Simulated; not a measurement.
# Two states of CrAuS2

```
Au Cr S
1.0
     5.19951    3.05064    0.09436
    -1.67067    2.94238    0.01710
     1.81254    1.10326    7.14594
Au Cr S
2 2 4
Direct
  0.16252 0.01078 0.51433
  0.66809 0.52397 0.48831
  0.17735 0.49120 0.01847
  0.68553 0.99308 0.01001
  0.07223 0.99559 0.81593
  0.55297 0.46420 0.83265
  0.25517 0.02892 0.18306
  0.75500 0.51836 0.19449
```

Single point with r2SCAN, with U_eff = 6.36 eV on Cr d (all-electron-ortho-atomic projectors). Cutoff 500 eV, PAW datasets, 3×5×3 (shifted by 0.5, 0.5, 0.5 steps) k mesh, fermi-dirac filling (width 0.1 eV).

State A: Cr3 up, Cr4 up (collinear spin). State B: Cr3 down, Cr4 up (collinear spin).

Problem. Which state is lower, and how do they differ?

Solution. State A is lower by 13.7 meV an atom at zero smearing.

| state | free energy (meV/atom) | largest moment in a small sphere (μB) | net moment (μB/cell) | gap on mesh (eV) | pressure (GPa) | largest force (eV/Å) |
| --- | --- | --- | --- | --- | --- | --- |
| A | 0.0 | 3.04 | 6.00 | 0.49 | 13.9 | 4.53 |
| B | 14.0 | 2.99 | 0.00 | 0.83 | 13.8 | 4.66 |

Origin: a strained cell with displaced atoms, so it need not be a known compound. Caveats: an odd or shifted mesh can miss the band edges, so this level's true gap may be smaller; no spin-orbit coupling, which can shift this gap by tenths of an eV; atoms or cell far from equilibrium.

Time and hardware: of two timed runs behind this (inputs of 8 atoms), the shorter needed 2.1 min of wall time and the longer 2.4 min, on one thread (processor not recorded). The program was a development build.
